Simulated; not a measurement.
Calculated with an electronic-structure code: LuSi₂Ir₂, relaxation

Launch command:

```bash
dft run input.yaml --threads 2 --pin off --max-ram 2560MiB --backend cpu --events-out ev --progress --plain --runs-dir out
```

input.yaml:

```yaml
crystal:
  lattice:
    - [4.11838, 0.0, 0.0]
    - [0.0, 4.11838, 0.0]
    - [0.0, 0.0, 9.884717]
  atoms:
    - { symbol: Lu, position: [0.25, 0.25, 0.7474] }
    - { symbol: Lu, position: [0.75, 0.75, 0.2526] }
    - { symbol: Ir, position: [0.25, 0.25, 0.3724] }
    - { symbol: Ir, position: [0.75, 0.75, 0.6276] }
    - { symbol: Si, position: [0.75, 0.25, 0.5] }
    - { symbol: Si, position: [0.25, 0.75, 0.5] }
    - { symbol: Si, position: [0.25, 0.25, 0.1328] }
    - { symbol: Si, position: [0.75, 0.75, 0.8672] }
    - { symbol: Ir, position: [0.75, 0.25, 0.0] }
    - { symbol: Ir, position: [0.25, 0.75, 0.0] }
  symmetry: { tolerance: 0.0003 }
kpoints:
  mp_grid: { grid: [8, 8, 3], shift: [0, 0, 0] }
magnetization:
  spin_polarized: false
scf:
  occupations: { method: fermi_dirac, width: 0.1383 }
  lower_state_search: "off"
hamiltonian:
  pseudopotentials: { kind: paw }
  xc: pbe
basis:
  ecutwfc: 420
  fft_grid_basis: typed
relax:
  max_steps: 60
  cell: { p_target: 20.0 }
  f_tol: 0.03
output:
  forces: true
  stress: true
  eigenvalues: true
  bader: false
  populations: true
  elf: true
  write_potential: true
  volumetric_format: npy
  dos:
    e_range: [-12, 8]
    de: 0.05
    projected: { site_lists: { Ir: [Ir], Lu: [Lu], Si: [Si] } }
  write_density: true
checkpoint:
  read: saved_state
```

Origin of the cell: a known structure type with other elements, at an estimated volume, so it need not be a known compound.

The saved state is a converged single point of the same cell.

Steps («new basis» is an SCF on plane waves selected anew at the same cell):

```csv
step,ΔH (meV/atom),max force component (eV/Å),P (GPa),volume (Å³),SCF iterations,step was
1,0.0,0.262,-2.52,167.66,9,accepted
2,-115.1,0.113,29.10,146.44,10,accepted
3,-127.7,0.067,18.62,151.97,9,accepted
4,-128.2,0.030,19.90,151.23,8,accepted
5,-128.2,0.042,20.00,151.18,7,accepted
6,-128.2,0.015,20.00,151.17,7,accepted
7,-127.6,0.015,20.00,151.17,8,new basis
```

Step 1, with forces in eV/Å:

```xyz
10
Lattice="4.118 0.000 0.000 0.000 4.118 0.000 0.000 0.000 9.885" Properties=species:S:1:pos:R:3:forces:R:3 pbc="T T T" step=1
Lu    1.030    1.030    7.388    0.000    0.000    0.002
Lu    3.089    3.089    2.497    0.000    0.000   -0.002
Ir    1.030    1.030    3.681    0.000    0.000   -0.262
Ir    3.089    3.089    6.204    0.000    0.000    0.262
Si    3.089    1.030    4.942    0.000    0.000    0.000
Si    1.030    3.089    4.942    0.000    0.000    0.000
Si    1.030    1.030    1.313    0.000    0.000   -0.140
Si    3.089    3.089    8.572    0.000    0.000    0.140
Ir    3.089    1.030    0.000    0.000    0.000    0.000
Ir    1.030    3.089    0.000    0.000    0.000    0.000
```

Step 2, with forces in eV/Å:

```xyz
10
Lattice="3.918 0.000 0.000 0.000 3.918 0.000 0.000 0.000 9.541" Properties=species:S:1:pos:R:3:forces:R:3 pbc="T T T" step=2
Lu    0.979    0.979    7.134    0.000    0.000    0.055
Lu    2.938    2.938    2.407    0.000    0.000   -0.055
Ir    0.979    0.979    3.514    0.000    0.000    0.008
Ir    2.938    2.938    6.027    0.000    0.000   -0.008
Si    2.938    0.979    4.770    0.000    0.000    0.000
Si    0.979    2.938    4.770    0.000    0.000    0.000
Si    0.979    0.979    1.276    0.000    0.000   -0.113
Si    2.938    2.938    8.265    0.000    0.000    0.113
Ir    2.938    0.979    0.000    0.000    0.000    0.000
Ir    0.979    2.938    0.000    0.000    0.000    0.000
```

Step 3, with forces in eV/Å:

```xyz
10
Lattice="3.974 0.000 0.000 0.000 3.974 0.000 0.000 0.000 9.621" Properties=species:S:1:pos:R:3:forces:R:3 pbc="T T T" step=3
Lu    0.994    0.994    7.205    0.000    0.000   -0.067
Lu    2.981    2.981    2.416    0.000    0.000    0.067
Ir    0.994    0.994    3.551    0.000    0.000   -0.063
Ir    2.981    2.981    6.069    0.000    0.000    0.063
Si    2.981    0.994    4.810    0.000    0.000    0.000
Si    0.994    2.981    4.810    0.000    0.000    0.000
Si    0.994    0.994    1.279    0.000    0.000    0.009
Si    2.981    2.981    8.342    0.000    0.000   -0.009
Ir    2.981    0.994    0.000    0.000    0.000    0.000
Ir    0.994    2.981    0.000    0.000    0.000    0.000
```

Step 4, with forces in eV/Å:

```xyz
10
Lattice="3.966 0.000 0.000 0.000 3.966 0.000 0.000 0.000 9.616" Properties=species:S:1:pos:R:3:forces:R:3 pbc="T T T" step=4
Lu    0.991    0.991    7.190    0.000    0.000    0.030
Lu    2.974    2.974    2.426    0.000    0.000   -0.030
Ir    0.991    0.991    3.547    0.000    0.000   -0.022
Ir    2.974    2.974    6.069    0.000    0.000    0.022
Si    2.974    0.991    4.808    0.000    0.000    0.000
Si    0.991    2.974    4.808    0.000    0.000    0.000
Si    0.991    0.991    1.279    0.000    0.000   -0.029
Si    2.974    2.974    8.337    0.000    0.000    0.029
Ir    2.974    0.991    0.000    0.000    0.000    0.000
Ir    0.991    2.974    0.000    0.000    0.000    0.000
```

Step 5, with forces in eV/Å:

```xyz
10
Lattice="3.966 0.000 0.000 0.000 3.966 0.000 0.000 0.000 9.614" Properties=species:S:1:pos:R:3:forces:R:3 pbc="T T T" step=5
Lu    0.991    0.991    7.191    0.000    0.000    0.005
Lu    2.974    2.974    2.423    0.000    0.000   -0.005
Ir    0.991    0.991    3.544    0.000    0.000   -0.005
Ir    2.974    2.974    6.069    0.000    0.000    0.005
Si    2.974    0.991    4.807    0.000    0.000    0.000
Si    0.991    2.974    4.807    0.000    0.000    0.000
Si    0.991    0.991    1.276    0.000    0.000    0.042
Si    2.974    2.974    8.338    0.000    0.000   -0.042
Ir    2.974    0.991    0.000    0.000    0.000    0.000
Ir    0.991    2.974    0.000    0.000    0.000    0.000
```

Step 7, with forces in eV/Å:

```xyz
10
Lattice="3.965 0.000 0.000 0.000 3.965 0.000 0.000 0.000 9.617" Properties=species:S:1:pos:R:3:forces:R:3 pbc="T T T" step=7
Lu    0.991    0.991    7.194    0.000    0.000   -0.001
Lu    2.974    2.974    2.422    0.000    0.000    0.001
Ir    0.991    0.991    3.545    0.000    0.000    0.015
Ir    2.974    2.974    6.071    0.000    0.000   -0.015
Si    2.974    0.991    4.808    0.000    0.000    0.000
Si    0.991    2.974    4.808    0.000    0.000    0.000
Si    0.991    0.991    1.278    0.000    0.000   -0.011
Si    2.974    2.974    8.338    0.000    0.000    0.011
Ir    2.974    0.991    0.000    0.000    0.000    0.000
Ir    0.991    2.974    0.000    0.000    0.000    0.000
```

```yaml
Enthalpy_lowered_by: 127.6 meV/atom
Volume_change: -9.83 %
Final_pressure: 20.00 GPa
Relaxation_steps_listed: 7
Gap_on_the_mesh: none (metal)
```

Caveats: no moments, though an odd count or open d shells may carry them; no spin-orbit coupling, though heavy elements are present; the relaxation held the start's symmetry, so the end may be a saddle point.

Time: 2.4 min on 2 threads of Arm Neoverse V2 (shared host), peak memory 0.69 GiB, from a saved density.
